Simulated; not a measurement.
**Na₂WO₄ — electric field gradients**

The cell is a Materials Project structure (computed, not necessarily an observed phase) whose atoms were relaxed with PBE, the cell held.

Space group Fd-3m:1 (No. 227); a = 9.0749 Å.

```
site  Wyckoff  site symmetry       x       y       z
  Na      16d           .-3m  0.1250  0.3750  0.8750
   W       8a           -43m  0.7500  0.7500  0.2500
   O      32e            .3m  0.8641  0.6359  0.1359
```

One atom of each set is listed; the run and its k-mesh use a cell of 14 atoms with edges of 6.42, 6.42, 6.42 Å.

All values are calculated (DFT, r2SCAN, plane waves and PAW, scalar-relativistic, 500 eV cutoff, Γ-centred 4×4×4 k-points, Fermi–Dirac smearing 0.02 eV), not measured.

C_Q = eQV_zz/h, which is 24.18 MHz for Q = 1 b and V_zz = 10²¹ V/m²; η = (V_xx − V_yy)/V_zz.

23Na: I = 3/2, Q = 104.0 mb; O-17: I = 5/2, Q = -25.58 mb. Nuclear quadrupole moments: year-2017 set (Pyykkö).

(1) Which values are expected at the nuclei?

## Answers

(1) 

| site | atoms | first shell | V_zz (10²¹ V/m²) | η | C_Q (MHz) |
| --- | --- | --- | --- | --- | --- |
| Na | 4 | 6 O at 2.37 Å | 0.94 | 0.00 | 2.37 |
| W | 2 | 4 O at 1.79 Å | 0.00 | – | – |
| O | 8 | 1 W at 1.79 Å; also 3 Na at 2.37 Å | 2.28 | 0.00 | -1.41 |

An axis of threefold or higher order runs through Na and O, so V_zz lies along it and η is zero. W sits on a cubic site, where every gradient vanishes.

W has no stable isotope with a ground-state quadrupole moment in the table, so no C_Q is given.

The largest force is 0.5 eV/Å, so the atoms aren't at the calculated equilibrium and relaxing them would move these values. Without spin–orbit coupling the gradients at and beside W can be off by some per cent, at some sites by more.

Hardware: 1 thread of AMD EPYC 9R45 96-Core Processor (Zen 5) (x86_64; 32 cores open to the job, memory cap 2.5 GiB, no GPU), a shared host with a load of 0.5 a core. Wall time 8.1 s, CPU time 8.1 s, peak memory 1.1 GiB.
